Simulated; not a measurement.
An ordered 4-atom cell of BeZnSe2 on the zincblende lattice (P-4m2), relaxed with r2SCAN. The symmetry is P-4m2 (No. 115, tetragonal); a = 3.813 Å, c = 5.466 Å in the conventional setting, 19.87 Å³ an atom. Be has 4 Se at 2.27 Å; Se has 2 Be at 2.27 Å and 2 Zn at 2.43 Å; Zn has 4 Se at 2.43 Å.

The axes x, y and z are those of this cell:
```xyz
4
Lattice="3.8131 0.0000 0.0000 0.0000 3.8131 0.0000 0.0000 0.0000 5.4660" Properties=species:S:1:pos:R:3 pbc="T T T"
Be    0.0000    0.0000    0.0000
Se    0.0000    1.9066    1.2298
Zn    1.9066    1.9066    2.7330
Se    1.9066    0.0000    4.2362
```

Unstrained: The PBE gap is direct at Γ: 2.401 eV. r2SCAN gives a direct gap of 3.016 eV at Γ. HSE06 gives a direct gap of 3.518 eV at Γ. Meshes: PBE 6×6×6, r2SCAN 6×6×6, HSE06 4×4×4. Strains are changes of length per length. After each strain the atoms were relaxed again with r2SCAN within the symmetry that the strain leaves, so tilts or polar shifts that break it weren't tested; points keep the names that they have in the unstrained zone. These are computed values for a spin-unpolarised cell that may be hypothetical; none is a measurement.

(1) Estimate what uniaxial +2.42 % along x, other directions held does to the gap.

(2) Apply uniaxial +2.28 % along z, other directions held. How far does the gap move, against the unstrained cell?

Answers

(1) PBE: the gap goes from 2.401 to 2.212 eV (-0.189 eV); with r2SCAN the top three valence levels at Γ, grouped 2+1 from the top over 295 meV, become 1+1+1 over 317 meV. r2SCAN: the gap goes from 3.016 to 2.813 eV (-0.203 eV). HSE06: the gap goes from 3.518 to 3.312 eV (-0.206 eV). The r2SCAN energy rises by 4.6 meV an atom.

(2) PBE: the gap goes from 2.401 to 2.251 eV (-0.150 eV); with r2SCAN the top three valence levels at Γ, grouped 2+1 from the top over 295 meV, become 2+1 over 371 meV. r2SCAN: the gap goes from 3.016 to 2.858 eV (-0.158 eV). HSE06: the gap goes from 3.518 to 3.354 eV (-0.164 eV). The r2SCAN energy rises by 3.6 meV an atom.

Spin-orbit coupling is left out.

The meshes of the hybrids are coarse, so their gaps aren't converged to the digits shown.

The splittings at Γ are without spin-orbit coupling, which regroups them where it is of like size or larger.

Wall time of the runs with 4 atoms in the input: PBE single point (2 runs), 5.6 to 8.7 s each on 4 threads; PBE band structure, 8.9 s on 2 threads; r2SCAN single point (3 runs), 11 to 17 s each on 2 to 4 threads; PBE relaxation, 22 s on 2 threads; r2SCAN relaxation, 32 s on 2 threads; HSE06 single point (3 runs), 84 s to 1.8 min each on 2 to 4 threads. They ran on Arm Neoverse N1 (where recorded). Launch command of the longest: `dft run input.yaml --threads 4 --pin off --max-ram 3686MiB --backend cpu --events-out ev --progress --plain --runs-dir out`. Each time covers all that its run computed. Some hosts were shared, so the times are rough. The program was a development build.
